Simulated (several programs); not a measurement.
## What each method gives for LiLaO2 (ordering on rocksalt)

LiLaO2 as one 4-atom ordering (P4/mmm) on the rocksalt lattice, relaxed with r2SCAN in the unnamed code, was computed with several methods. Space group P4/mmm (No. 123), tetragonal; a = 3.557 Å, c = 4.592 Å in the conventional setting, 14.53 Å³ an atom. Around Li lie 6 O at 2.30–2.52 Å; around O lie 2 Li at 2.30 Å and 4 La at 2.52 Å; around La lie 6 O at 2.30–2.52 Å; around O lie 2 La at 2.30 Å and 4 Li at 2.52 Å. The cell comes from a prototype generator: it can be a known phase or a hypothetical one. Spin polarisation is off.

```
Li O La
1.0
     3.55728    0.00000    0.00000
     0.00000    3.55728    0.00000
     0.00000    0.00000    4.59249
Li O La
1 2 1
Direct
  0.00000 0.00000 0.00000
  0.00000 0.00000 0.50000
  0.50000 0.50000 0.00000
  0.50000 0.50000 0.50000
```

Gaps and times are for a single point on this cell; volume and bulk modulus come from each method's own relaxation or energy curve at fixed shape, which is too stiff where a cell has free coordinates or axes. Times are rough, from shared hosts (Arm Neoverse V2), and each method has its own mesh and cell size. A dagger marks a closed or tiny gap in a crystal that DFT finds insulating: a failure of the method or a wrong SCF state. A double dagger marks a value from a curve with shape and coordinates held. PM6 (MOPAC), PM7 (MOPAC), GFN1-xTB (tblite) treat a cluster of cells at its zone centre, which samples few k points: where these miss a band edge, the gap comes out too large for that reason alone. Gaps from k meshes are read at a limited set of points (mesh, symmetry points, PBE's band edges), so each method's own least gap may be somewhat smaller. xTB and the PM methods were fitted mostly to molecules, and can miss a solid's gap by electronvolts. Times of the plane-wave ladder aren't listed, since it ran on unlike processors and cards. d marks a direct gap, i an indirect one (no mark: not told apart), a dash a value that wasn't computed or didn't pass its checks.

```json
{"method": "PBEsol", "kind": "semilocal", "gap (eV)": "–", "own volume (Å³/atom)": "14.22", "bulk modulus (GPa)": "–", "atoms computed": "4", "processor time": "–"}
{"method": "light PBE (260 eV and a coarse mesh)", "kind": "light plane-wave", "gap (eV)": "1.23 i", "own volume (Å³/atom)": "–", "bulk modulus (GPa)": "–", "atoms computed": "4", "processor time": "0.86 s"}
{"method": "PBE", "kind": "semilocal", "gap (eV)": "1.41 i", "own volume (Å³/atom)": "14.70", "bulk modulus (GPa)": "109‡", "atoms computed": "4", "processor time": "–"}
{"method": "LDA", "kind": "semilocal", "gap (eV)": "1.25 i", "own volume (Å³/atom)": "13.85", "bulk modulus (GPa)": "–", "atoms computed": "4", "processor time": "–"}
{"method": "GFN1-xTB (tblite)", "kind": "tight binding", "gap (eV)": "0.01†", "own volume (Å³/atom)": "–", "bulk modulus (GPa)": "–", "atoms computed": "cluster", "processor time": "–"}
{"method": "r2SCAN", "kind": "semilocal", "gap (eV)": "1.76 i", "own volume (Å³/atom)": "14.53", "bulk modulus (GPa)": "117‡", "atoms computed": "4", "processor time": "–"}
{"method": "PM6 (MOPAC)", "kind": "semi-empirical", "gap (eV)": "4.60", "own volume (Å³/atom)": "–", "bulk modulus (GPa)": "–", "atoms computed": "cluster", "processor time": "–"}
{"method": "PM7 (MOPAC)", "kind": "semi-empirical", "gap (eV)": "4.32", "own volume (Å³/atom)": "–", "bulk modulus (GPa)": "–", "atoms computed": "cluster", "processor time": "–"}
{"method": "PBE+SOC", "kind": "semilocal", "gap (eV)": "1.38 i", "own volume (Å³/atom)": "–", "bulk modulus (GPa)": "–", "atoms computed": "4", "processor time": "–"}
{"method": "LC-ωPBE", "kind": "hybrid", "gap (eV)": "8.03 i", "own volume (Å³/atom)": "–", "bulk modulus (GPa)": "–", "atoms computed": "4", "processor time": "–"}
{"method": "PBE0", "kind": "hybrid", "gap (eV)": "3.39 i", "own volume (Å³/atom)": "–", "bulk modulus (GPa)": "–", "atoms computed": "4", "processor time": "–"}
{"method": "HSE06", "kind": "hybrid", "gap (eV)": "2.65 i", "own volume (Å³/atom)": "14.41", "bulk modulus (GPa)": "–", "atoms computed": "4", "processor time": "–"}
{"method": "DDH-PBE0", "kind": "hybrid", "gap (eV)": "3.29 i", "own volume (Å³/atom)": "–", "bulk modulus (GPa)": "–", "atoms computed": "4", "processor time": "–"}
{"method": "Hartree-Fock", "kind": "exact exchange", "gap (eV)": "10.45 i", "own volume (Å³/atom)": "–", "bulk modulus (GPa)": "–", "atoms computed": "4", "processor time": "–"}
{"method": "HSE06+SOC", "kind": "hybrid", "gap (eV)": "2.61 i", "own volume (Å³/atom)": "–", "bulk modulus (GPa)": "–", "atoms computed": "4", "processor time": "–"}
```

Against HSE06 (2.65 eV) and with closed or daggered gaps left aside, the nearest gap at the points sampled is that of HSE06+SOC (-0.04 eV) and the farthest that of Hartree-Fock (+7.80 eV). HSE06 is only a yardstick of convenience, and nearness to it can be luck.

Volumes against r2SCAN's: PBEsol -2.1 %, PBE +1.2 %, LDA -4.7 %, HSE06 -0.8 %.

Runs without a result: GFN2-xTB (tblite) (single point), GLLB-SC (GPAW) (single point), PBE/single zeta (GPAW) (single point).

Only the rows marked +SOC include spin-orbit coupling.
